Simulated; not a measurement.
Crystal: YbS, rock salt type, 2 atoms in the cell.

All numbers below come from HSE06, plane waves, PAW datasets (generated hard set) (development build).

Cutoff 700 eV; exchange singularity: regularized; k-mesh 4×4×4 Γ-centred; Fermi–Dirac smearing of 0.05 eV; no spin polarisation; no spin–orbit coupling.

| V (Å³/atom) | a (Å) | E − E(min) (meV/atom) | P (GPa) |
| --- | --- | --- | --- |
| 21.074 | 5.5243 | 48.51 | 7.45 |
| 21.761 | 5.5837 | 22.35 | 4.82 |
| 22.448 | 5.6419 | 6.67 | 2.55 |
| 23.135 | 5.6989 | 0.00 | 0.60 |
| 23.823 | 5.7547 | 1.10 | -1.07 |

Fit a third-order Birch–Murnaghan equation of state to the energies.

V₀ = 23.371 Å³/atom (a₀ = 5.718 Å), B₀ = 58.4 GPa, B₀′ = 4.05.

The stress includes the program's correction for the finite plane-wave basis.

The k-mesh is modest, so these values aren't fully converged in k. Potentials made with PBE were used with another functional.
